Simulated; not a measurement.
# PbSe: forces, levels, charges and fields

Aim: for PbSe, a crystal from a database, its volume scaled a little, find whether it is a metal or has a gap, how the charge is shared and how far the cell is from equilibrium. The atoms and the cell stay fixed.

Method: DFT, PBEsol, spin-orbit coupling, plane waves, PAW.

## 1. The structure

It takes space group Fm-3m (No. 225, cubic). The conventional cell has a = 6.193 Å, b = 6.193 Å, c = 6.193 Å, α = 90.00°, β = 90.00°, γ = 90.00°. Pb (site symmetry m-3m) is surrounded by 6 Se at 3.10 Å. Se (site symmetry m-3m) has 6 Pb at 3.10 Å as nearest neighbours.

The coordinates stand in the input below.

The run starts from a saved solution of this cell (checkpoint.read), perhaps found on another mesh. That solution has no atom with a moment over 0.3 μB.

## 2. Self-consistent run

input.yaml

```yaml
crystal:
  lattice:
    - [0.0, 3.09633314, 3.09633314]
    - [3.09633314, 0.0, 3.09633314]
    - [3.09633314, 3.09633314, 0.0]
  atoms:
    - { symbol: Pb, position: [0.0, 0.0, 0.0] }
    - { symbol: Se, position: [0.5, 0.5, 0.5] }
  symmetry: { tolerance: 0.0003 }
kpoints:
  mp_grid: { grid: [9, 9, 9], shift: [0, 0, 0] }
  band_path:
    path:
      - [0.0, 0.0, 0.0]
      - [0.5, 0.0, 0.5]
      - [0.625, 0.25, 0.625]
      - [0.375, 0.375, 0.75]
      - [0.0, 0.0, 0.0]
      - [0.5, 0.5, 0.5]
      - [0.5, 0.25, 0.75]
      - [0.5, 0.0, 0.5]
    npoints: 8
magnetization:
  noncollinear: true
  spin_orbit: true
scf:
  occupations: { method: fermi_dirac }
  lower_state_search: "off"
  max_iter: 200
hamiltonian:
  pseudopotentials: { kind: paw_fr }
  xc: pbesol
basis:
  ecutwfc: 420
  fft_grid_basis: typed
output:
  forces: true
  stress: true
  eigenvalues: true
  bader: true
  populations: true
  elf: true
  write_potential: true
  volumetric_format: npy
  dos:
    e_range: [-12, 8]
    de: 0.05
    projected: { site_lists: { Pb: [Pb], Se: [Se] } }
    method: { smearing: { sigma: 0.1, scheme: gaussian } }
checkpoint:
  read: saved_state
```

**Question.** What will these runs give? Wanted: largest force; pressure; gap; Bader charges; moments.

As calculated:

```
                                      quantity                 value
                                 largest force            0.000 eV/Å
                                      pressure              -2.4 GPa
formation energy (elements from separate runs)         -0.43 eV/atom
                           gap (mesh and path)       0.16 eV, direct
                                 Bader charges  Pb +0.79, Se -0.79 e
                                       moments                  none
```

**Reading.** The levels show a gap of 0.16 eV, direct at the points sampled; within 0.7 eV of the edges the states project mainly on Se p (73 %) and Pb s (14 %) below and Pb p (66 %) and Se p (20 %) above. A semilocal functional usually gives too small a gap. The spin density vanishes in this state. No starting moment was given, so this is set by the input, not found. The pressure of -2.4 GPa says the cell is too large. By Bader's partition Pb gives up most (+0.79 e) and Se takes most (-0.79 e).

A measured gap of PbSe is 0.28 eV (direct; 300 K; a printed reference work, monograph); the calculated 0.16 eV misses it by -41.4 %. 2 values of this kind are on record (0.15 to 0.28 eV); this one was drawn at random. The calculation is for zero temperature, with spin-orbit coupling, at a pressure of -2.4 GPa, and reads a Kohn-Sham gap on the points sampled.

Keep in mind: a band edge lies within two smearing widths of the Fermi level; the mesh misses a band edge that the path finds.

**Sources of the measured values.**

A printed reference work, monograph reports, for a bulk crystal of PbSe at 300 K: band gap 0.28 eV (direct).

Time and hardware: the run behind this (2 atoms in its input) took 19 s of wall time on 2 threads (processor not recorded). The program was a development build.
